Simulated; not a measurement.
## HfNiF6, relaxation

Input:

```yaml
crystal:
  lattice:
    - [0.0, 3.964934, 3.964934]
    - [3.964934, 0.0, 3.964934]
    - [3.964934, 3.964934, 0.0]
  atoms:
    - { symbol: F, position: [0.24491, 0.24491, 0.75509] }
    - { symbol: F, position: [0.75509, 0.75509, 0.24491] }
    - { symbol: F, position: [0.75509, 0.24491, 0.24491] }
    - { symbol: F, position: [0.24491, 0.75509, 0.75509] }
    - { symbol: F, position: [0.24491, 0.75509, 0.24491] }
    - { symbol: F, position: [0.75509, 0.24491, 0.75509] }
    - { symbol: Ni, position: [0.5, 0.5, 0.5], spin: 1.8 }
    - { symbol: Hf, position: [0.0, 0.0, 0.0] }
kpoints:
  mp_grid: { grid: [4, 4, 4], shift: [0, 0, 0] }
magnetization:
  spin_polarized: true
scf:
  occupations: { method: fermi_dirac, width: 0.0101 }
  algorithm: direct_min
  initial_density: { chi_scale: 0.0 }
hamiltonian:
  pseudopotentials: { kind: paw }
  xc: r2scan
  hubbard:
    projectors: all-electron-ortho-atomic
    sites:
      - { species: Ni, l: d, u_eff: 3.29 }
      - { species: F, l: p, u_eff: 0.0 }
    v: [{ species: [Ni, F], l: [d, p], v: 0.46, r_cut: 2.427 }]
basis:
  ecutwfc: 500
output:
  forces: true
  stress: true
  eigenvalues: true
relax:
  max_steps: 40
  cell: {}
```

Launch command:

```bash
dft run input.yaml --threads 1 --pin off --max-ram 2560MiB --backend cpu --events-out ev --progress --plain --runs-dir out
```

Origin of the cell: a known structure type with other elements, at an estimated volume, so it need not be a known compound.

Output (shortened):

```
F: projections on atomic orbitals take those of the free atom [He] 2s2 2p5, of charge +0.00 (hamiltonian.pseudopotentials.projection_atoms); the dataset's partial waves leave at most 1.6e-8 o […]
Ni: projections on atomic orbitals take those of the free atom [Ne] 3s2 3p6 3d8 4s2, of charge +0.00 (hamiltonian.pseudopotentials.projection_atoms); the dataset's partial waves leave at most […]
Hf: projections on atomic orbitals take those of the free atom [Kr 4d10] 4f14 5s2 5p6 5d2 6s2, of charge +0.00 (hamiltonian.pseudopotentials.projection_atoms); the dataset's partial waves lea […]
Pseudopotentials: kind: paw
Pseudopotential: F, paw, valence charge 7, recommended cutoff 500 eV (meta_gga), F.paw
Pseudopotential: Ni, paw, valence charge 18, recommended cutoff 500 eV (meta_gga), Ni.paw
Pseudopotential: Hf, paw, valence charge 26, recommended cutoff 500 eV (meta_gga), Hf.paw
Functional definition: r2SCAN
  exchange = r2scan_x(k0 = k0, k1 = k1, a1 = a1)
  correlation = r2scan_c
davidson cushion auto → off  (block headroom 9 ≥ Hubbard manifold empty extent 4; pin scf.eigensolver.cushion to override)
[… 18 lines left out …]
Starting moments: Σ|m| = 1.8 μB on 1 of 8 sites
Functional: x = r2scan, c = r2scan; τ floored in thin density (d = 2e-4 eV/Å³)
SCF iter   1: F=—  HF=-26446.257102 eV  Δρ=6.74e-2  dr2=1.43e1  dr2_τ=3.00e-1  dr2_m=6.55e-1  M=2.000 μB ∫|m|=2.016 μB
SCF iter   2: F=—  HF=-26444.077081 eV  Δρ=3.16e-2  dr2=3.89e0  dr2_τ=5.93e-2  dr2_m=8.43e-3  M=2.000 μB ∫|m|=2.062 μB  κ⁻¹=1.0e0(r=1)
SCF iter   3: F=—  HF=-26444.790410 eV  Δρ=1.70e-2  dr2=4.41e-1  dr2_τ=3.98e-2  dr2_m=3.17e-4  M=2.000 μB ∫|m|=2.062 μB  defer=3  κ⁻¹=9.7e-3(r=2)
SCF iter   4: F=—  HF=-26445.431561 eV  Δρ=7.70e-3  dr2=2.33e-1  dr2_τ=3.09e-3  dr2_m=7.10e-4  M=2.000 μB ∫|m|=2.061 μB  defer=4  κ⁻¹=6.3e-3(r=3)
SCF iter   5: F=—  HF=-26445.678049 eV  Δρ=2.93e-3  dr2=3.88e-2  dr2_τ=5.55e-4  dr2_m=3.51e-5  M=2.000 μB ∫|m|=2.056 μB  defer=2  κ⁻¹=2.3e-4(r=4)
SCF iter   6: F=—  HF=-26445.820415 eV  Δρ=1.97e-3  dr2=1.27e-2  dr2_τ=4.09e-4  dr2_m=3.87e-5  M=2.000 μB ∫|m|=2.053 μB  defer=4
SCF iter   7: F=—  HF=-26445.883258 eV  Δρ=1.07e-3  dr2=3.49e-3  dr2_τ=1.03e-4  dr2_m=2.91e-5  M=2.000 μB ∫|m|=2.052 μB
SCF iter   8: F=—  HF=-26445.952647 eV  Δρ=4.80e-4  dr2=4.79e-4  dr2_τ=2.15e-5  dr2_m=3.08e-5  M=2.000 μB ∫|m|=2.048 μB
SCF iter   9: F=—  HF=-26445.952604 eV  Δρ=1.19e-4  dr2=2.48e-5  dr2_τ=4.58e-7  dr2_m=7.59e-7  M=2.000 μB ∫|m|=2.048 μB
SCF iter  10: F=—  HF=-26445.952576 eV  Δρ=2.62e-5  dr2=1.77e-6  dr2_τ=1.39e-8  dr2_m=2.16e-8  M=2.000 μB ∫|m|=2.047 μB
SCF iter  11: F=-26445.952575 eV  HF=-26445.952575 eV  Δρ=3.82e-6  dr2=1.99e-8  dr2_τ=5.35e-10  dr2_m=2.40e-9  M=2.000 μB ∫|m|=2.047 μB
SCF iter  12: F=-26445.952575 eV  HF=-26445.952575 eV  Δρ=3.43e-6  dr2=1.87e-8  dr2_τ=6.22e-10  dr2_m=2.66e-9  M=2.000 μB ∫|m|=2.047 μB
relax step   1: F+E_penalty+E_count = -26445.952575 eV  Δ(F+E_penalty+E_count) = +0.000e0 eV  max|allowed force component| = 1.700e0 eV/Å  Δτ_max = 0.0000 Å  P = +6.010 GPa  Ω = 124.663 Å³  ( […]
relax step   2: F+E_penalty+E_count = -26446.197367 eV  Δ(F+E_penalty+E_count) = -2.448e-1 eV  max|allowed force component| = 1.529e-1 eV/Å  Δτ_max = 0.0344 Å  P = -0.379 GPa  Ω = 128.417 Å³ […]
relax step   3: F+E_penalty+E_count = -26446.201533 eV  Δ(F+E_penalty+E_count) = -4.166e-3 eV  max|allowed force component| = 3.582e-2 eV/Å  Δτ_max = 0.0047 Å  P = -0.244 GPa  Ω = 127.892 Å³ […]
relax step   4: F+E_penalty+E_count = -26446.202446 eV  Δ(F+E_penalty+E_count) = -9.130e-4 eV  max|allowed force component| = 3.430e-3 eV/Å  Δτ_max = 0.0021 Å  P = -0.015 GPa  Ω = 127.472 Å³ […]
relax step   5: F+E_penalty+E_count = -26446.204538 eV  Δ(F+E_penalty+E_count) = -2.092e-3 eV  max|allowed force component| = 3.583e-3 eV/Å  Δτ_max = 0.0000 Å  P = -0.032 GPa  Ω = 127.472 Å³  stress off target by 3.22e-2 GPa […]
a single-point calculation of the run's input, under the relaxation's own `scf.mixing.negative_modes` where the relaxation goes by `scf.lower_state_search: light` itself or types `scf.max_ite […]
SCF converged after 7 iterations
Magnetization: 2.0000 μB (44.0000 up, 42.0000 down)
Absolute magnetization: 2.0467 μB (∫|ρ↑−ρ↓|, with the PAW one-centre terms)
Spin contamination: 0.0015 ħ² per cell (⟨S²⟩ above its minimum at these occupations)
Per-site moments (μB) at R_I (Å): [(0.023933, 0.823535), (0.023933, 0.823535), (0.023933, 0.823535), (0.023933, 0.823535), (0.023933, 0.823535), (0.023933, 0.823535), (1.774986, 0.823535), (0.008800, 0.824192)]
Free energy (F): -26446.204538 eV
Harris-Foulkes:  -26446.204538 eV  (|F-HF|=7.28e-12)
Internal energy: -26446.204538 eV  (E = F + TS)
E sigma→0 (E₀):  -26446.204538 eV
Fermi energy:    4.729273 eV
--- Per-component energies (eV) ---
  E_band       = -1252.759820
  E_kinetic    = 1935.259066
  E_local      = -17726.274267  (includes V_loc(G=0)·N_el)
  E_nonlocal   = -159.394977
  E_hartree    = 7645.585201
  E_xc         = -830.905241
  E_vxc        = -1096.969002  (∫ρ·V_xc dr)
  E_hubbard    = 0.227411  (on-site DFT+U / exact-exchange correction)
  E_vhub       = -12.963286  (the Hubbard potential's part of the band-sum identity)
  E_paw        = -9818.146665  (= ΣΔE_a)
  E_vpaw       = 442.939384  (= ΣTr[D̂ρ^β])
  E_aug_tail   = 0.006019  (compensation charges beyond the density's cutoff)
  E_vtau       = 73.466902  (kinetic-family band-sum trace: ∫τ·v_τ [+ j·A + Jᵃ·Aᵃ] dr)
  E_ewald      = -7492.394189
  E_core_change = -0.166896  (= ΣΔE_core)
  E_smearing   = -0.000000  (= −TS)
  Σ components = -26446.204538   (vs F -26446.204538, Δ=0.00e0)
--- Forces (eV/Å), atoms counted from 1 ---
  atom   1  F      0.000000     0.000000    -0.003583
  atom   2  F     -0.000000    -0.000000     0.003583
  atom   3  F     -0.003583    -0.000000     0.000000
  atom   4  F      0.003583     0.000000     0.000000
  atom   5  F      0.000000    -0.003583     0.000000
  atom   6  F     -0.000000     0.003583     0.000000
  atom   7  Ni    -0.000000     0.000000     0.000000
  atom   8  Hf    -0.000000     0.000000    -0.000000
  max |Σ_I F_I| component: 1.88e-18 eV/Å
--- Stress (GPa, compression-positive) ---
       -0.032196      -0.000000      -0.000000
       -0.000000      -0.032196      -0.000000
       -0.000000      -0.000000      -0.032196
  P = ⅓ Tr σ = -0.0322 GPa (-0.322 kbar)
--- Relaxed structure (4 steps of the walk, 4 accepted, 1 SCFs on fresh bases) ---
  F+E_penalty+E_count = -26446.204538 eV   max|allowed force component| = 3.583e-3 eV/Å   (the final SCF, on the basis selected at the relaxed cell)
  cell:  # Å, volume = 127.4718 Å³
    - [0.0, 3.994491, 3.994491]
    - [3.994491, 0.0, 3.994491]
    - [3.994491, 3.994491, 0.0]
  atoms:
    - { symbol: F, position: [0.250100, 0.250100, 0.749900] }
    - { symbol: F, position: [0.749900, 0.749900, 0.250100] }
    - { symbol: F, position: [0.749900, 0.250100, 0.250100] }
    - { symbol: F, position: [0.250100, 0.749900, 0.749900] }
    - { symbol: F, position: [0.250100, 0.749900, 0.250100] }
    - { symbol: F, position: [0.749900, 0.250100, 0.749900] }
    - { symbol: Ni, position: [0.5, 0.5, 0.5] }
    - { symbol: Hf, position: [0.0, 0.0, 0.0] }
```

Caveats: no spin-orbit coupling, though heavy elements are present; one start, so the magnetic state may not be the lowest; the end state was compared with a single point and may differ; the relaxation held the start's symmetry, so the end may be a saddle point.

Time: 370 s of wall time on 1 CPU thread(s) of a shared host, from the program's own first density.
